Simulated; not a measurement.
## Magnetic orders of a HoRhS3 cell

These are results of an electronic-structure code, DFT PBE, scalar-relativistic, plane waves, PAW, and for the lanthanide a 4f-in-core norm-conserving potential, not measurements. Cutoff 690 eV, Γ-centred meshes of about 0.25 Å⁻¹ or finer for metals and 0.3 Å⁻¹ for insulators (2π included), Gaussian smearing. Collinear spin where magnetic atoms keep a moment.

The cell below was relaxed from parallel moments. Cell and atoms were then relaxed again from each of the other starts listed; signs follow the order of the atoms, and wave vectors are in units of this cell's reciprocal vectors.

```yaml
crystal:
  lattice:
    - [4.02107, 0.00000, 0.00000]
    - [-2.01053, 3.48235, 0.00000]
    - [0.00000, 0.00000, 15.37756]
  atoms:
    - { symbol: Ho, position: [0.00000, 0.00000, 0.50000] }
    - { symbol: Ho, position: [0.00000, 0.00000, 0.00000] }
    - { symbol: Rh, position: [0.66667, 0.33333, 0.25000] }
    - { symbol: Rh, position: [0.33333, 0.66667, 0.75000] }
    - { symbol: S, position: [0.00000, 0.00000, 0.75000] }
    - { symbol: S, position: [0.00000, 0.00000, 0.25000] }
    - { symbol: S, position: [0.66667, 0.33333, 0.09252] }
    - { symbol: S, position: [0.66667, 0.33333, 0.40748] }
    - { symbol: S, position: [0.33333, 0.66667, 0.90748] }
    - { symbol: S, position: [0.33333, 0.66667, 0.59252] }
```

A. no spin polarisation
B. parallel moments
C. opposed moments in the cell: · · ↑ ↓ · · · · · ·

Question: Rank the orders by energy.

Answer: B (ferromagnetic moments up to 0.4 μB) is level with C within the noise.

```csv
start,ends with,ΔE (meV/atom),largest site moment (μB),net moment (μB/atom),V (Å³/atom),gap on mesh (eV),group
B,ferromagnetic,0,0.41,0.19,21.53,0.00,P6_3/mmc
C,opposed,0,0.42,0.00,21.54,0.00,P6_3/mmc
A,no moments,9,0.00,0.00,21.51,0.00,P6_3/mmc
```

Only these collinear orders were computed.

For metals, differences of a few meV/atom aren't resolved.

The lanthanide is trivalent by construction, without f bands, f moments or other valences.

Time and hardware: 3 of the runs behind this (PBE cell relaxation; inputs of 10 atoms) needed 2.9 to 7.7 min of wall time each, on one thread of Intel Xeon 6975P-C (Granite Rapids). Launch command: `dft run input.yaml --threads 1 --pin off --max-ram 2816MiB --backend cpu --events-out ev --progress --plain --runs-dir out`. The hosts were shared with other jobs. The program was a development build.
